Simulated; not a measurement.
# ZnF$_{2}$, one cell by several methods

```xyz
3
Lattice="0.0000 2.5392 2.5392 2.5392 0.0000 2.5392 2.5392 2.5392 0.0000" Properties=species:S:1:pos:R:3 pbc="T T T"
Zn    0.0000    0.0000    0.0000
F     1.2696    1.2696    1.2696
F     3.8088    3.8088    3.8088
```

Atom numbers follow the list: Zn1, F2, F3.

The cell was built from the fluorite type and relaxed in the same program, and has space group Fm-3m; it needn't be a known or the stable phase.

Levels of theory: DFT, PBE, PAW with the program's default frozen-core files, scalar-relativistic; DFT, PBE, all-electron PAW with datasets made for the crystal, scalar-relativistic; DFT, PBE, all-electron LAPW, scalar-relativistic.

For PAW: a Γ-centred 12×12×12 k mesh, Fermi–Dirac smearing of 0.08 eV, cutoff 420 eV, no spin polarisation. The crystal-made all-electron datasets (AE datasets) take a cutoff of 360 eV at this cell. LAPW targets a basis error of 1 meV/atom. The runs share mesh, smearing and spin set-up. Plane-wave (PAW) pressures include the program's estimate of the Pulay term.

Stress and pressure are positive in compression.

Levels count from the top of the valence band.

```json
{"quantity": "pressure (GPa)", "PAW": "-0.01", "AE datasets": "-0.04", "LAPW": "-0.04"}
{"quantity": "band gap (eV)", "PAW": "3.297", "AE datasets": "3.298", "LAPW": "3.298"}
{"quantity": "highest filled level at K (eV)", "PAW": "-0.275", "AE datasets": "-0.278", "LAPW": "-0.278"}
{"quantity": "lowest empty level at K (eV)", "PAW": "7.855", "AE datasets": "7.865", "LAPW": "7.865"}
{"quantity": "highest filled level at Γ (eV)", "PAW": "?", "AE datasets": "-0.789", "LAPW": "-0.789"}
{"quantity": "lowest empty level at Γ (eV)", "PAW": "3.297", "AE datasets": "3.298", "LAPW": "3.298"}
```

Q: What belongs in the row "highest filled level at Γ (eV)", column "PAW"?

A: -0.775.

Cost: 3 timed runs behind this (inputs of 3 atoms) needed 18 to 23 s of wall time each, on one thread (processor not recorded). The program was a development build.
